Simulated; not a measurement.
All numbers below come from an electronic-structure code, DFT PBE, scalar-relativistic, plane waves, PAW. Settings: cutoff 420 eV, Γ-centred meshes spaced at most about 0.3 Å⁻¹ (2π included), Gaussian smearing. No spin polarisation in the final relaxations.

All energies are static (0 K, no zero-point motion).

Two relaxed structures of LiF:

1.

```
Li F
1.0
    -1.84062    1.84062    5.06888
     1.84062   -1.84062    5.06888
     1.84062    1.84062   -5.06888
Li F
2 2
Direct
  0.75000 0.25000 0.50000
  0.25000 0.75000 0.50000
  0.29530 0.29530 0.00000
  0.70470 0.70470 0.00000
```

2.

```
Li F
1.0
     5.39429    0.00000    0.00000
     0.00000    5.39429    0.00000
     0.00000    0.00000    5.39429
Li F
8 8
Direct
  0.84438 0.84438 0.84438
  0.65562 0.15562 0.34438
  0.34438 0.65562 0.15562
  0.15562 0.34438 0.65562
  0.34438 0.84438 0.65562
  0.65562 0.34438 0.84438
  0.84438 0.65562 0.34438
  0.15562 0.15562 0.15562
  0.64962 0.64962 0.64962
  0.35038 0.35038 0.35038
  0.14962 0.64962 0.85038
  0.85038 0.14962 0.64962
  0.64962 0.85038 0.14962
  0.85038 0.35038 0.14962
  0.14962 0.85038 0.35038
  0.35038 0.14962 0.85038
```

Question: Which form is favoured at zero pressure, and by what margin per atom?

Answer: Cell 2 is lower, by 24 meV/atom. Cell 1 has space group I4/mmm (No. 139), 17.2 Å³/atom and a gap of 6.48 eV on its mesh; cell 2 has space group Pa-3 (No. 205), 9.8 Å³/atom and a gap of 7.46 eV. In cell 1, Li has 4 F at 1.90 Å; around F lie 4 Li at 1.90 Å. In cell 2, around Li lie 1 F at 1.82 Å and 3 F at 1.95 Å; F has 1 Li at 1.82 Å and 3 Li at 1.95 Å. Both come from invented guesses. The part of the Crystallography Open Database at hand lists LiF in space group No. 225, which no cell shown has.

No dispersion correction is applied, so the spacing and binding between layers, chains or molecules are poorly described (I4/mmm), and this can change margins and order among such cells. Kohn–Sham gaps at this level usually fall short of measured ones. With atoms moved at random, Pa-3 came back. Other cells relaxed within their symmetry can be saddle points.

Timing: of two of the runs behind this (PBE cell relaxation; inputs of 4 to 16 atoms), the shorter took 9.2 s of wall time and the longer 19 s, on one thread of Arm Neoverse V2 or Intel Xeon Platinum 8488C (Sapphire Rapids). Launch command of the longer: `dft run input.yaml --threads 1 --pin off --max-ram 2560MiB --backend cpu --events-out ev --progress --plain --runs-dir out`. The hosts were shared, so the times are rough. The program was a development build.
